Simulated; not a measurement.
# CmAs (rocksalt): exact exchange against the cheap answer (a further series), part 3 of 3

Aim: see how the gap and pressure of CmAs (rocksalt) move with the amount and range of exact exchange, and what each run costs.

DFT at several levels, plane waves, PAW. The steps go on from the part before.

## Step 4: HSE06 form (fraction 0.5)

input.yaml

```yaml
crystal:
  lattice:
    - [0.0, 2.9504988144, 2.9504988144]
    - [2.9504988144, 0.0, 2.9504988144]
    - [2.9504988144, 2.9504988144, 0.0]
  atoms:
    - { symbol: Cm, position: [0.5, 0.5, 0.5], spin: 7.5 }
    - { symbol: As, position: [0.0, 0.0, 0.0] }
basis:
  ecutwfc: 420
  ecutrho_ratio: 4
kpoints:
  mp_grid: { grid: [6, 6, 6] }
hamiltonian:
  xc: { preset: hse06, exx: { coeff: 0.5, omega: 0.20787 } }
scf:
  occupations: { method: gaussian, width: 0.05 }
  n_extra_bands: 13
output:
  forces: true
  stress: true
  eigenvalues: true
  populations: true
  hubbard: { sites: [{ species: Cm, l: f }] }
  dos: { projected: true, de: 0.02 }
magnetization:
  spin_polarized: true
checkpoint:
  read: start.run
  write: ck
  compress: false
  write_wavefunctions: false
  write_every: 100000
```

start.run holds the state of a PBE+U run on this cell.

The run is started by

```
$ dft run input.yaml --threads 4 --pin off --max-ram 6144MiB --backend cpu --events-out ev --progress --plain --runs-dir out
```

Standard output:

```text
Warning: output.stress: scf.convergence.dr2_threshold = 1e-7 eV (the SCF's general default) is looser than the 2e-10 eV advised for a printed stress (1e-10 eV for each atom of the cell: 2). What an SCF threshold leaves in a stress goes as its square root, and in the free energy as the threshold itself, and one threshold admits the most on a small cell: of the crystals measured, under no hybrid functional and no lock of the moments, on runs that ended without the residual-converged pass, on stresses that held no estimate of that error, the worst erred by over 100 MPa in a component at 1e-7 eV an atom and by under 5 at 1e-10. Set scf.convergence.dr2_threshold to 2e-10 eV or tighter. The threshold is an SCF's pass mark: one that does not reach it within its budget of iterations ends unconverged, or closes short of it on a stop that the run arms, and scf.convergence.dr2_threshold's page says what that costs each kind of run
Warning: output.stress: scf.exx.energy_threshold = 1e-6 eV is looser than the 2e-8 eV advised for a stress under a hybrid functional (1e-8 eV for each atom of the cell: 2). Every SCF of the exchange loop can meet its threshold on dr2 while the loop round them stops early: no threshold on dr2 bounds what that leaves in the stress. Set scf.exx.energy_threshold to 2e-8 eV or tighter. The threshold is the loop's pass mark: a loop that does not reach it within its budget of cycles ends unconverged, and scf.exx.energy_threshold's page has the law
Warning: checkpoint.read: spin seed differs: saved 1c1f0e92efc4…, current ac728a147130…; the loaded state replaces the seed-built initial guess (but the starting_ns of a DFT+U solve that opens without the state's occupation matrices), so the run may converge into the producing seed's basin, or, where the symmetry group that follows from this deck's starting moments and starting_ns does not hold the saved magnetisation, lose that magnetisation at its first build. Where atoms have moved since the state was saved, this difference can also decide whether moments are moved with them. A self-consistent run of this deck without the state starts from its starting moments and, under a DFT+U term, its starting_ns
Warning: checkpoint.read: hamiltonian.xc differs: saved pbe, current {"exchange":"pbe","correlation":"pbe","exx":{"coeff":0.5,"omega":0.20787}}; the SCF iterates under this deck's functional from the saved state
Warning: checkpoint.read: the saved state's DFT+U term is not this run's: `term`: saved present, current none. As far as this difference goes, the run starts from the state without its orbitals and occupation matrices. It converges under its own deck, and can end on the saved state's solution where another lies lower in energy: compare its result with that of a run that reads no state
Warning: RAYON_NUM_THREADS=4 ignored (pool sized by the plan → 4); use --threads N
Cm: projections on atomic orbitals take those of the free atom [Xe 4f14 5d10] 5f7 6s2 6p6 6d1 7s2, of charge +0.00 (hamiltonian.pseudopotentials.projection_atoms); the dataset's partial waves leave at most 1.5e-4 of an orbital's norm unspanned inside its sphere
scf.n_extra_bands = 13 over 17 filled bands (N_el = 33.0): the run solves 30 bands
Engine: dft, x86_64-unknown-linux-gnu
Pseudopotentials: kind: paw
Pseudopotential: Cm, paw, valence charge 18, recommended cutoff 420 eV (normal), Cm.paw
Pseudopotential: As, paw, valence charge 15, recommended cutoff 420 eV (normal), As.paw
Functional definition: unnamed
  parameter a_1 = 0.5
  parameter omega_1 = 0.20787/angstrom
  exchange = pbe_x + (-a_1)*pbe_x_sr(omega_1) + a_1*exact_x_sr(omega_1)
  correlation = pbe_c
Crystal: 2 atoms, lattice volume = 51.371 Å³
Basis set: ecut = 420 eV, 965 PW (Γ), exchange–correlation on 60×60×60 points (8 copies of the dense FFT grid, shifted against one another)
Bands: 30, of which v1, the nominal top of the filled ones, is band 17 counted from 1 (16 counted from 0)
Symmetry: 48 space group operations
Space group: Fm-3m (ITA 225), of the structure as read, at distance tolerance 3.7e-5 Å
Magnetic group: BNS 225.116 (UNI 1618), of the structure as read, at distance tolerance 3.7e-5 Å
k-points: 16 of 216
Non-local potential: Cm, projectors of the file, l = 0: 3, l = 1: 2, l = 2: 2, l = 3: 3
Non-local potential: As, projectors of the file, l = 0: 2, l = 1: 2, l = 2: 3, l = 3: 1
PAW form: soft (Blöchl's): semilocal exchange-correlation on the pseudo side does not see the compensation charge
PAW frozen core: Cm, regenerated for the run's functional, and the local potential with it (the file was generated under x = pbe(κ = 0.804, μ = 0.2195149727645171), c = pbe(β = 0.06672455060314922))
PAW frozen core: As, regenerated for the run's functional, and the local potential with it (the file was generated under x = pbe(κ = 0.804, μ = 0.2195149727645171), c = pbe(β = 0.06672455060314922))
PAW one-centre angular grid: Cm, 590 points (default); XC on 64 Gauss nodes
PAW one-centre angular grid: As, 590 points (default); XC on 64 Gauss nodes
Initial density: read from a saved state, or passed on in memory by an earlier SCF of this step, an earlier step, the calling program or the single point that the run made first
Starting moments: Σ|m| = 7.5 μB on 1 of 2 sites; this step starts from the density that it was given
Initial wavefunctions: pseudopotential atomic-orbital guess
Functional: x = pbe(κ = 0.804, μ = 0.2195149727645171) + 0.5 (exact − pbe) at short range (hse, ω = 0.20787 Å⁻¹), c = pbe(β = 0.06672455060314922)
Exchange kernel: α = 0.5000, screened, ω = 0.2079 Å⁻¹, Wigner–Seitz truncation, v(0) = 1046.7739 eV·Å³, q-mesh 6×6×6, nearest image of the exchange supercell L = 25.04 Å, pair-density grid 18×18×18, without the augmentation charges, whose exchange is taken in its separable form by FFT convolution over the k-point mesh (sized by the pseudopotential files, 24×24×24 at the most), smooth part of the exact exchange by density-matrix convolution
Frozen-core exchange: fock
iter 1 solved again at ethr=1.63e-4 eV; its pass at ethr=1.00e-1 eV (dr2=5.38e-2 eV) is discarded
SCF iter   1: F=—  HF=-21052.078940 eV  |F-HF|=—  |Δ(HF+E_count)|=         —  Δρ=1.30e-2 (↑1.30e-2 ↓3.77e-3)  dr2=1.01e-1  dr2_m=1.92e-2  M=7.000 μB ∫|m|=7.303 μB  β_m=0.30  ethr=1.63e-4  ⟨swp⟩=4.5  Hψ=5078  notcnv=0
Mixer restart at iter 1: flushing history
preconditioner: auto → none  [insulator: Δε(μ)=0.694 eV  Ē_g=16.728 eV  σ=0.050 eV  W_gap=0.61  n_scr=14 (ndim 8)  ℏωp=22.0 eV  f_vac=0.000  D(μ)=0.84/eV (n_scr^D=0)]
SCF iter   2: F=—  HF=-21052.034414 eV  |F-HF|=—  |Δ(HF+E_count)|=   4.45e-2  Δρ=6.46e-3 (↑6.46e-3 ↓2.58e-3)  dr2=4.05e-2  dr2_m=5.68e-3  M=7.000 μB ∫|m|=7.310 μB  β_m=0.30  ethr=1.63e-4  ⟨swp⟩=3.1  Hψ=2383  notcnv=0
SCF iter   3: F=—  HF=-21052.027202 eV  |F-HF|=—  |Δ(HF+E_count)|=   7.21e-3  Δρ=3.60e-3 (↑3.60e-3 ↓1.87e-3)  dr2=2.98e-2  dr2_m=2.02e-3  M=7.000 μB ∫|m|=7.311 μB  β_m=0.45  ethr=4.03e-5  ⟨swp⟩=3.0  Hψ=2077  notcnv=0
iter 4 solved again at ethr=5.80e-7 eV; its pass at ethr=1.11e-5 eV (dr2=1.91e-4 eV) is discarded
SCF iter   4: F=—  HF=-21052.025410 eV  |F-HF|=—  |Δ(HF+E_count)|=   1.79e-3  Δρ=8.21e-4 (↑8.21e-4 ↓6.15e-4)  dr2=2.56e-2  dr2_m=1.33e-4  M=7.000 μB ∫|m|=7.312 μB  β_m=0.61  ethr=5.80e-7  ⟨swp⟩=2.0  Hψ=3537  notcnv=0
SCF iter   5: F=—  HF=-21052.151767 eV  |F-HF|=—  |Δ(HF+E_count)|=   1.26e-1  Δρ=3.12e-3 (↑3.12e-3 ↓1.54e-3)  dr2=9.50e-3  dr2_m=1.76e-3  M=7.000 μB ∫|m|=7.318 μB  β_m=0.61  ethr=5.80e-7  ⟨swp⟩=4.6  Hψ=3338  notcnv=0
SCF iter   6: F=—  HF=-21052.149033 eV  |F-HF|=—  |Δ(HF+E_count)|=   2.73e-3  Δρ=5.94e-4 (↑5.94e-4 ↓2.77e-4)  dr2=1.57e-3  dr2_m=4.71e-5  M=7.000 μB ∫|m|=7.328 μB  β_m=0.55  ethr=5.80e-7  ⟨swp⟩=4.0  Hψ=2603  notcnv=0
SCF iter   7: F=—  HF=-21052.148840 eV  |F-HF|=—  |Δ(HF+E_count)|=   1.94e-4  Δρ=2.18e-4 (↑1.38e-4 ↓2.18e-4)  dr2=1.46e-3  dr2_m=5.51e-6  M=7.000 μB ∫|m|=7.326 μB  β_m=0.61  ethr=5.80e-7  ⟨swp⟩=3.0  Hψ=1827  notcnv=0
[... 4 lines left out ...]
SCF 1 stopped early in 11 iterations: F = -21052.155342 eV  dr2 = 3.28e-5
hybrid outer 1: dexx = +1.598e-1 eV, tail = 1.47e-3 eV
Initial density: handed on by an earlier stage of this run
Initial wavefunctions: those handed on with the density
Exchange kernel: α = 0.5000, screened, ω = 0.2079 Å⁻¹, Wigner–Seitz truncation, v(0) = 1046.7739 eV·Å³, q-mesh 6×6×6, nearest image of the exchange supercell L = 25.04 Å, pair-density grid 18×18×18, without the augmentation charges, whose exchange is taken in its separable form by FFT convolution over the k-point mesh (sized by the pseudopotential files, 24×24×24 at the most), smooth part of the exact exchange by density-matrix convolution
Frozen-core exchange: fock
[... 1 line left out ...]
preconditioner: auto → none  [insulator: Δε(μ)=0.174 eV  Ē_g=16.804 eV  σ=0.050 eV  W_gap=0.99  n_scr=14 (ndim 8)  ℏωp=22.0 eV  f_vac=0.000  D(μ)=0.04/eV (n_scr^D=0)]
SCF iter   2: F=—  HF=-21052.151954 eV  |F-HF|=—  |Δ(HF+E_count)|=   3.11e-6  Δρ=9.18e-5 (↑6.33e-5 ↓9.18e-5)  dr2=2.02e-5  dr2_m=1.60e-6  M=7.000 μB ∫|m|=7.299 μB  β_m=0.48  ethr=1.91e-7  ⟨swp⟩=4.0  Hψ=2144  notcnv=0
SCF iter   3: F=—  HF=-21052.151955 eV  |F-HF|=—  |Δ(HF+E_count)|=   4.03e-7  Δρ=3.71e-5 (↑3.19e-5 ↓3.71e-5)  dr2=1.74e-5  dr2_m=2.37e-7  M=7.000 μB ∫|m|=7.299 μB  β_m=0.60  ethr=1.08e-8  ⟨swp⟩=3.1  Hψ=1704  notcnv=0
SCF iter   4: F=—  HF=-21052.152026 eV  |F-HF|=—  |Δ(HF+E_count)|=   7.18e-5  Δρ=1.00e-4 (↑1.00e-4 ↓5.51e-5)  dr2=1.02e-5  dr2_m=1.11e-6  M=7.000 μB ∫|m|=7.299 μB  β_m=0.60  ethr=2.23e-9  ⟨swp⟩=4.9  Hψ=3004  notcnv=0
SCF iter   5: F=—  HF=-21052.152023 eV  |F-HF|=—  |Δ(HF+E_count)|=   3.69e-6  Δρ=1.06e-5 (↑1.06e-5 ↓6.88e-6)  dr2=9.45e-7  dr2_m=1.53e-8  M=7.000 μB ∫|m|=7.298 μB  β_m=0.80  ethr=2.23e-9  ⟨swp⟩=3.9  Hψ=2070  notcnv=0
SCF iter   6: F=—  HF=-21052.152023 eV  |F-HF|=—  |Δ(HF+E_count)|=   7.21e-8  Δρ=1.39e-6 (↑1.39e-6 ↓1.09e-6)  dr2=7.76e-7  dr2_m=3.41e-10  M=7.000 μB ∫|m|=7.298 μB  β_m=0.90  ethr=2.83e-10  ⟨swp⟩=3.0  Hψ=2167  notcnv=0
SCF iter   7: F=—  HF=-21052.152026 eV  |F-HF|=—  |Δ(HF+E_count)|=   3.33e-6  Δρ=2.72e-5 (↑2.72e-5 ↓1.47e-5)  dr2=7.22e-7  dr2_m=8.53e-8  M=7.000 μB ∫|m|=7.298 μB  β_m=0.90  ethr=4.07e-12  ⟨swp⟩=5.4  Hψ=3646  notcnv=0
SCF iter   8: F=-21052.152026 eV  HF=-21052.152026 eV  |F-HF|=8.55e-10  |Δ(HF+E_count)|=   3.07e-7  Δρ=1.02e-6 (↑1.02e-6 ↓4.70e-7)  dr2=2.11e-9  dr2_m=1.00e-10  M=7.000 μB ∫|m|=7.298 μB  ethr=4.07e-12  ⟨swp⟩=4.8  Hψ=2782  notcnv=0
SCF 2 converged in 8 iterations: F = -21052.152026 eV  dr2 = 2.11e-9
  Residual-converged pass: ⟨swp⟩=1.9  Hψ=1085  notcnv=0  max |occ|·‖R‖ = 2.4e-6 eV (tolerance 2.4e-6 eV)  dr2=2.11e-9  dr2_m=1.00e-10  dr2_onsite=3.42e-10  max |Δocc| = 2.8e-14
hybrid outer 2: dexx = +8.208e-5 eV, tail = 2.07e-6 eV, Δε = 2.25e-2 eV (about 1.11e-3 eV left of the loop's levels)
Exchange kernel: α = 0.5000, screened, ω = 0.2079 Å⁻¹, Wigner–Seitz truncation, v(0) = 1046.7739 eV·Å³, q-mesh 6×6×6, nearest image of the exchange supercell L = 25.04 Å, pair-density grid 18×18×18, without the augmentation charges, whose exchange is taken in its separable form by FFT convolution over the k-point mesh (sized by the pseudopotential files, 24×24×24 at the most), smooth part of the exact exchange by density-matrix convolution
Frozen-core exchange: fock
SCF iter   1: F=—  HF=-21052.152018 eV  |F-HF|=—  |Δ(HF+E_count)|=         —  Δρ=1.66e-5 (↑1.66e-5 ↓3.08e-6)  dr2=9.62e-8  dr2_m=4.06e-8  M=7.000 μB ∫|m|=7.298 μB  β_m=0.30  ethr=3.13e-8  ⟨swp⟩=2.8  Hψ=1957  notcnv=0
preconditioner: auto → none  [insulator: Δε(μ)=0.173 eV  Ē_g=16.804 eV  σ=0.050 eV  W_gap=0.98  n_scr=14 (ndim 8)  ℏωp=22.0 eV  f_vac=0.000  D(μ)=0.04/eV (n_scr^D=0)]
SCF iter   2: F=—  HF=-21052.152018 eV  |F-HF|=—  |Δ(HF+E_count)|=   4.30e-9  Δρ=2.09e-6 (↑2.09e-6 ↓1.87e-6)  dr2=1.37e-8  dr2_m=1.03e-9  M=7.000 μB ∫|m|=7.298 μB  β_m=0.30  ethr=2.47e-10  ⟨swp⟩=4.0  Hψ=2284  notcnv=0
SCF iter   3: F=-21052.152018 eV  HF=-21052.152018 eV  |F-HF|=9.46e-11  |Δ(HF+E_count)|=  3.78e-10  Δρ=1.15e-6 (↑1.15e-6 ↓1.12e-6)  dr2=1.20e-8  dr2_m=5.28e-10  M=7.000 μB ∫|m|=7.298 μB  ethr=7.47e-12  ⟨swp⟩=2.9  Hψ=1627  notcnv=0
SCF 3 converged in 3 iterations: F = -21052.152018 eV  dr2 = 1.20e-8
  Residual-converged pass: ⟨swp⟩=2.2  Hψ=1489  notcnv=0  max |occ|·‖R‖ = 2.3e-6 eV (tolerance 2.4e-6 eV)  dr2=1.20e-8  dr2_m=5.26e-10  dr2_onsite=4.76e-10  max |Δocc| = 1.2e-13
hybrid outer 3: dexx = +5.128e-8 eV, tail = 2.75e-8 eV, Δε = 3.77e-4 eV (about 7.84e-5 eV left of the loop's levels), ΔF = 3.70e-29 eV/Å (tail 2.31e-29)
this state was not tested for a lower state beside it, because the functional holds exact exchange (a hybrid, or Hartree-Fock), whose exchange loop this test does not read (fock_operator); the stability check (scf.self_checks: high) cannot read this state: a pseudopotential is PAW: the check reads norm-conserving sets alone
hybrid SCF converged: 3 outer / 22 inner (+0 warm-up), last move |dexx| = 5.13e-8 eV, tail = 2.75e-8 eV
Magnetization: 7.0000 μB (20.0000 up, 13.0000 down)
Absolute magnetization: 7.2939 μB (∫|ρ↑−ρ↓|, with the PAW one-centre terms)
Spin contamination: 0.0396 ħ² per cell (⟨S²⟩ above its minimum at these occupations)
Per-site moments (μB) at R_I (Å): [(6.8860801461218335, 1.21708076094), (-0.13852615723370712, 1.21708076094)]
Free energy (F): -21052.152018 eV
Frozen-core exchange: fock
Harris-Foulkes:  -21052.152018 eV  (|F-HF|=9.46e-11)
Internal energy: -21052.151963 eV  (E = F + TS)
E sigma→0 (E₀):  -21052.151991 eV
Entropy (-TS):   -0.000055 eV (-0.028 meV/atom)
Fermi energy:    12.569340 eV
--- Per-component energies (eV) ---
  E_band       = -334.264999
  E_kinetic    = 457.398993
  E_local      = -3437.783649  (includes V_loc(G=0)·N_el)
  E_nonlocal   = 109.751793
  E_hartree    = 1604.649383
  E_xc         = -156.770262
  E_vxc        = -163.592173  (∫ρ·V_xc dr)
  E_exx        = -219.885195  (= α·E_x^exact, valence–valence)
  E_paw        = -15619.691470  (= ΣΔE_a)
  E_vpaw       = -69.569364  (= ΣTr[D̂ρ^β])
  E_aug_tail   = 0.000008  (compensation charges beyond the density's cutoff)
  E_ewald      = -3789.083673
  E_core_change = -0.737888  (= ΣΔE_core)
  E_smearing   = -0.000055  (= −TS)
  E_closure    = -0.000003  (closes the sum)
  Σ components = -21052.152018   (vs F -21052.152018, Δ=0.00e0)
--- Forces (eV/Å), atoms counted from 1 ---
  atom   1  Cm     0.00000000    -0.00000000    -0.00000000
  atom   2  As     0.00000000    -0.00000000     0.00000000
  max |Σ_I F_I| component: 6.31e-29 eV/Å
--- Stress (GPa, compression-positive) ---
        2.266787      -0.000000      -0.000000
       -0.000000       2.266787      -0.000000
       -0.000000       0.000000       2.266787
  P = ⅓ Tr σ = 2.2668 GPa (22.668 kbar)
--- Band table (eV; the first three rows and the last of 32) ---
  k-point 0 ↑: bands = ["-45.1836", "-28.8126", "-28.8126", "-28.8018", "-28.8018", "-28.8018", "-12.3407", "-12.3407", "-12.3407", "-0.9129", "5.9603", "5.9603", "5.9603", "6.1326", "6.3227", "6.3227", "6.3227", "13.6522", "13.6522", "13.6522", "14.6327", "14.6327", "14.6327", "15.5477", "15.5477", "16.8065", "21.6952", "30.3241", "30.3241", "30.3241"]
  k-point 1 ↑: bands = ["-45.1815", "-28.8127", "-28.8127", "-28.8017", "-28.8016", "-28.8016", "-12.4589", "-12.3461", "-12.3461", "-0.4492", "5.9449", "6.0161", "6.0161", "6.1569", "6.2823", "6.2823", "6.3234", "11.0766", "11.8831", "11.8831", "15.2968", "15.3107", "15.3107", "17.7904", "17.7904", "18.9369", "22.9204", "26.3750", "27.7632", "27.7632"]
  k-point 2 ↑: bands = ["-45.1772", "-28.8128", "-28.8128", "-28.8016", "-28.8013", "-28.8013", "-12.6830", "-12.3567", "-12.3567", "0.6228", "5.9897", "6.1467", "6.1467", "6.2101", "6.2192", "6.2192", "6.3250", "8.2977", "10.2545", "10.2545", "16.1265", "16.8277", "16.8277", "20.4328", "20.9853", "20.9853", "23.7057", "24.4828", "24.4828", "26.8080"]
  k-point 15 ↓: bands = ["-40.2921", "-28.8358", "-28.8343", "-28.8247", "-28.8239", "-28.8235", "-9.1696", "-9.0206", "-8.9802", "0.5101", "9.7718", "9.9003", "10.4884", "15.1290", "17.7207", "18.1851", "18.5571", "18.6497", "18.6597", "18.9714", "19.1390", "19.6263", "20.1876", "21.0629", "21.0913", "22.6515", "25.3640", "26.9653", "27.5806", "28.0549"]
--- Löwdin populations: 2 sites ---
  site symbol       q [e]    m [muB]
     0     Cm     17.5129     7.2048
     1     As     15.4452    -0.2137
  spilling = 0.001269 (of n_electrons = 33.000000)
--- Occupation matrices: 1 shell (Löwdin-built; ε = 2.00e-2, provisional) ---
  Cm0 f_5F: site group Oh (m-3m)
  Cm0 f_5F up     Tr n = 6.9864  λ = 0.997 0.997 0.997 0.999 0.999 0.999 0.999  [7× z3 0.14 (T1u 0.43) T1u(0.43)]
  Cm0 f_5F dn     Tr n = 0.0636  λ = 0.000 0.006 0.006 0.006 0.015 0.015 0.015  [7× z3 0.14 (T1u 0.43) T1u(0.43)]
  Tr n, λ and their labels are of the run-group-symmetrised matrices; stabiliser: 48 of 96 elements of G0×{1,Θ} (closed), max defect 3.9e-15 at τ = 4.2e-3
```

Caution: an open 5f shell can settle in several states, and this one may not be the lowest; without spin-orbit coupling the 5f moments are spin alone, and levels and order of states can change in kind.

Run time: 43 s. Hardware: 4 threads of Intel Xeon Platinum 8375C at 2.90GHz (Ice Lake), shared host; peak memory 2 GiB.

This gives: volume 25.685 Å³/atom, pressure 2.27 GPa, a metal on this mesh, moments in the atoms' spheres Cm 6.89; As -0.14 μB.

Counts of states by energy window, in eV from the Fermi level:

```
from  to    up  down  Cm 5f  Cm 6d  As 4p
  -7  -6  7.00  0.00   6.88   0.02   0.07
  -6  -5  0.04  0.02   0.00   0.02   0.03
  -5  -4  0.45  0.45   0.03   0.22   0.49
  -4  -3  0.42  0.45   0.02   0.16   0.55
  -3  -2  1.24  1.29   0.04   0.79   1.59
  -2  -1  0.63  0.75   0.05   0.37   0.92
  -1   0  0.19  0.03   0.01   0.06   0.15
   0   1  0.06  0.00   0.00   0.03   0.02
   1   2  0.15  0.09   0.01   0.20   0.03
   2   3  0.37  0.30   0.04   0.51   0.07
   3   4  0.55  0.63   0.14   0.76   0.10
   4   5  0.87  0.59   0.20   0.94   0.07
   5   6  1.24  2.56   1.67   1.36   0.12
```

The projection uses the shells of the potentials' files: it has no valence p orbitals on Cm, so such weight is missing from the shares.

The shells' filling, with natural orbitals sorted by occupation:

```
         shell  channel  electrons  over 0.8  0.2 to 0.8  under 0.2
Cm 5f (atom 1)       up       6.99         7           0          0
Cm 5f (atom 1)     down       0.06         0           0          7
```

## Step 5: The sweep

The summary covers parts 1 to 3.

| level | exact exchange | gap on the mesh (eV) | change of gap (eV) | pressure (GPa) | largest spin moment (μB) | wall time | CPU time |
| --- | --- | --- | --- | --- | --- | --- | --- |
| PBE with U = 4 eV on Cm 5f (earlier series) | 0.00 | metal | 0 | 2.5 | 6.82 | 1.8 s | 4.4 s |
| HSE06 form (fraction 0.3) | 0.30 | metal | 0 | 1.7 | 6.85 | 46 s | 2.5 min |
| PBE0 form (fraction 0.15) | 0.15 | metal | 0 | 1.5 | 6.80 | 45 s | 2.7 min |
| HSE06 form (fraction 0.5) | 0.50 | metal | 0 | 2.3 | 6.89 | 43 s | 2.5 min |

Changes count from PBE with U = 4 eV on Cm 5f. Times are on 4 threads of Intel Xeon Platinum 8375C at 2.90GHz (Ice Lake), shared host; the hybrid runs also made densities of states.

Every hybrid shown leaves the cell metallic on this mesh. The pressure spans 1.5 to 2.5 GPa, negative where a level wants a smaller cell on this coarse mesh, whose own error is in all of them. «metal» means no gap on the mesh; bands that overlap can still move apart without opening one. The median run with exact exchange took 35 times the CPU time of the cheap one, which started from a converged state. Gaps are over this coarse mesh alone, and total energies of different levels can't be compared. With a Hubbard U or exact exchange the result depends on the state in which the open shell ends, and a lower one can't be excluded. Spin–orbit coupling is left out, though the cell holds Cm; in elements this heavy it can shift levels and gaps by tenths of an eV. The program warned that the SCF threshold is loose for the stress of this hybrid run. For a metal under a hybrid functional this mesh is coarse.
